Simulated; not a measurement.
Mg started on a Ca site and a Ca vacancy, 5.43 Å apart on the ideal sites in cubic perovskite CaTiO3, 39 atoms, charge 0

Theory: DFT, PBEsol, PAW, plane waves.

Command:

```sh
dft run in.yaml --threads 7 --pin off --max-ram 13300MiB --runs-dir r --events-out ev --progress --plain
```

The input less its lattice and atoms (starting moments on atoms near the defect: 2 μB in all):

```yaml
crystal:
  symmetry: { detect: false }
kpoints:
  mp_grid: { grid: [1, 1, 1], shift: [0.25, 0.25, 0.25] }
hamiltonian:
  xc: pbesol
magnetization:
  spin_polarized: true
scf:
  occupations: { method: fermi_dirac, width: 0.01 }
relax:
  f_tol: 0.03
  max_steps: 80
  escape_saddle: false
  adjacent_minimum: "off"
output:
  forces: true
  eigenvalues: true
  populations: true
```

Start:

```
Ca Mg Ti O
1.0
     7.68261    0.00000    0.00000
     0.00000    7.68261    0.00000
     0.00000    0.00000    7.68261
Ca Mg Ti O
6 1 8 24
Direct
  0.99260 0.99753 0.00158
  0.00081 0.50076 0.99829
  0.00393 0.49799 0.50558
  0.49998 0.00060 0.00055
  0.49587 0.00273 0.50129
  0.50189 0.50458 0.99818
  0.49590 0.49597 0.50408
  0.25283 0.25444 0.24891
  0.24967 0.25146 0.74501
  0.25147 0.75100 0.25151
  0.24664 0.75229 0.74872
  0.74969 0.24991 0.25259
  0.74844 0.24995 0.74997
  0.75035 0.74974 0.24674
  0.75229 0.74779 0.75480
  0.24725 0.24964 0.99949
  0.24907 0.25060 0.50399
  0.25380 0.75289 0.99996
  0.25116 0.75067 0.50232
  0.75058 0.24955 0.00008
  0.74962 0.25263 0.50159
  0.74975 0.74613 0.99629
  0.75003 0.74811 0.50196
  0.00065 0.25108 0.25289
  0.00024 0.25301 0.74852
  0.00222 0.75006 0.24822
  0.00122 0.74892 0.75283
  0.50017 0.24975 0.24978
  0.49970 0.24549 0.75477
  0.49512 0.74962 0.25158
  0.50221 0.74702 0.74815
  0.24600 0.99983 0.24789
  0.25158 0.99661 0.75354
  0.24833 0.50267 0.25214
  0.24961 0.49632 0.75253
  0.74903 0.99682 0.25195
  0.75391 0.99631 0.75028
  0.74632 0.49813 0.25448
  0.74877 0.50483 0.74795
```

Steps:

| step | energy less the first (eV) | largest force component (eV/Å) |
| --- | --- | --- |
| start | 0.000 | 2.036 |
| 1 | -0.890 | 0.776 |
| 2 | -1.149 | 0.252 |
| 3 | -1.568 | 0.574 |
| 4 | -2.002 | 0.909 |
| 5 | -2.649 | 0.436 |
| 6 | -3.043 | 0.362 |
| 7 | -3.109 | 0.480 |
| 8 | -3.227 | 0.665 |
| 9 | -3.280 | 0.267 |
| 10 | -3.303 | 0.056 |
| 11 | -3.307 | 0.017 |

A structure on the way, about -1.15 eV from the start:

```
Ca Mg Ti O
1.0
     7.68261    0.00000    0.00000
     0.00000    7.68261    0.00000
     0.00000    0.00000    7.68261
Ca Mg Ti O
6 1 8 24
Cartesian
  0.0277 0.0349 0.0144
  0.0366 3.8071 7.6806
  7.6715 3.8170 3.8491
  3.7942 0.0194 7.6723
  3.8327 7.6621 3.8614
  3.8248 3.8474 7.6554
  3.8514 3.8876 3.9474
  1.9204 1.9228 1.9192
  1.9106 1.9316 5.7170
  1.9215 5.7657 1.9338
  1.8930 5.7950 5.7474
  5.7590 1.9256 1.9460
  5.7668 1.8979 5.7604
  5.7789 5.7821 1.9400
  5.7662 5.7531 5.7767
  1.8664 1.9361 0.0010
  2.0890 2.0145 3.8459
  2.0037 5.7332 0.0004
  1.9836 5.6664 3.8475
  5.8125 1.9623 0.0081
  5.5980 1.9923 3.8518
  5.6868 5.7059 0.0068
  5.7034 5.6773 3.8492
  7.6736 2.0248 1.9252
  0.0003 2.0459 5.7778
  7.6802 5.6615 1.8065
  0.0023 5.6503 5.8793
  3.8324 1.9019 1.8264
  3.8441 1.8980 5.8742
  3.8328 5.7646 1.9428
  3.8407 5.7447 5.7419
  1.9615 7.6756 1.8477
  1.9882 7.6796 5.8451
  1.9444 3.8348 1.8916
  1.9861 3.8367 5.7839
  5.6915 7.6785 1.8306
  5.7140 7.6700 5.8651
  5.6969 3.8420 1.9297
  5.6952 3.8382 5.7668
```

End:

```
Ca Mg Ti O
1.0
     7.68261    0.00000    0.00000
     0.00000    7.68261    0.00000
     0.00000    0.00000    7.68261
Ca Mg Ti O
6 1 8 24
Cartesian
  0.0841 7.5797 0.0749
  0.1929 3.7372 0.0075
  7.5608 3.9678 3.8769
  3.9588 7.5732 0.0306
  3.6564 0.1234 3.9295
  3.9953 3.6404 0.0239
  3.4925 4.0040 4.4159
  2.0023 1.9975 2.0158
  1.9306 1.9091 5.8548
  1.9561 5.7090 1.9965
  1.8653 5.8852 5.7985
  5.8163 1.8733 2.0038
  5.8426 1.9336 5.7546
  5.8103 5.7905 1.9605
  5.7664 5.8061 5.7791
  1.5496 1.6741 7.6512
  2.3717 2.3185 3.8119
  2.0261 6.1517 7.6392
  1.8490 5.2541 3.8088
  5.9890 2.2232 7.6341
  5.4897 1.6238 3.8010
  5.4574 5.5170 7.6405
  5.9665 5.8166 3.8142
  0.0191 2.2219 2.1415
  7.6471 2.3223 5.5222
  0.0100 5.5520 1.6605
  7.6456 5.3892 5.9442
  3.8430 1.7076 1.5485
  3.7988 1.5645 6.0268
  3.8319 6.0615 2.0920
  3.7968 6.0166 5.4665
  1.8560 0.0311 2.1933
  1.6588 0.0046 5.4349
  2.1408 3.8622 1.4761
  2.2474 3.8205 6.0858
  5.9448 7.6782 1.5573
  5.9736 7.6467 6.0649
  5.5625 3.8358 2.0782
  5.2767 3.7781 5.4328
```

The calculation finished and met its thresholds.

Time: 100 s of wall time on 7 threads of a Neoverse-V2 processor, on a host shared with other runs; peak host memory 1.5 GiB.

(1) How much energy did the relaxation gain, and which atom moved most?

The moment started at 2 μB and ended at 2.0 μB; no other spin state is shown. The one k point has no symmetry partners, which can distort the end along one axis.

Answers

(1) 3.31 eV in 11 steps, from a start with small random displacements (the gain also holds any tilting of the ideal host); atom 7 (Mg) moved 0.66 Å, the median atom 0.35 Å (drift of the whole cell removed).
